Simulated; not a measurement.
# YN: a single-point run

Wanted: a converged single-point run for YN, and a check of what comes out. The structure is shown as the input types it. The cell is built on a prototype (CsCl type) and needn't be the phase found in nature.

Program: an electronic-structure code. Level of theory: density functional or hybrid calculation with the settings of its input, plane waves (as first typed). These are calculated values, not measurements.

8 further runs of the same task are left out: 2 for a known fault of the program, 6 that didn't finish.

**1. The structure to begin with**

It takes space group Pm-3m (No. 221, cubic). The conventional cell has a = 2.981 Å, b = 2.981 Å, c = 2.981 Å, α = 90.00°, β = 90.00°, γ = 90.00°. Y (site symmetry m-3m) has 8 N at 2.58 Å as nearest neighbours. N (site symmetry m-3m) has 8 Y at 2.58 Å as nearest neighbours.

Coordinates:

```
CELL_PARAMETERS angstrom
2.98145 0.00000 0.00000
0.00000 2.98145 0.00000
0.00000 0.00000 2.98145
ATOMIC_POSITIONS crystal
Y 0.00000 0.00000 0.00000
N 0.50000 0.50000 0.50000
```

**2. Input and run**

input.yaml reads:

```yaml
crystal:
  lattice:
    - [2.9814450371, 0.0, 0.0]
    - [0.0, 2.9814450371, 0.0]
    - [0.0, 0.0, 2.9814450371]
  atoms:
    - { symbol: "Y", position: [0.0, 0.0, 0.0] }
    - { symbol: "N", position: [0.5, 0.5, 0.5] }
kpoints:
  mp_grid: { grid: [6, 6, 6] }
hamiltonian:
  xc: pbe
scf:
  occupations: { method: fermi_dirac, width: 0.02 }
  n_extra_bands: 4
  max_iter: 67
output:
  forces: true
  stress: true
  eigenvalues: true
basis:
  ecutwfc: 80
```

Command:

```
$ dft run input.yaml --threads 4 --pin off --max-ram 3686MiB --backend cpu --events-out ev --progress --plain --runs-dir out
```

**Question.** How will this run end, and is anything wrong with its input?

The run converged and reported no error, with warnings (cutoff below recommended). It gives a pressure of 92 GPa, which is large; a structure far from rest gives such values too, whatever the setting.

In the input, basis.ecutwfc is 80. With so few plane waves the basis is incomplete by a wide margin. The potentials' recommended cutoff is 420 eV.

To check: delete basis.ecutwfc (the default then holds).

Of two timed runs behind this (inputs of 2 atoms), the shorter took 2.1 s of wall time and the longer 2.3 s, on 4 threads (processor not recorded). Among them: PBE single point, 2.3 s. The program was a development build.
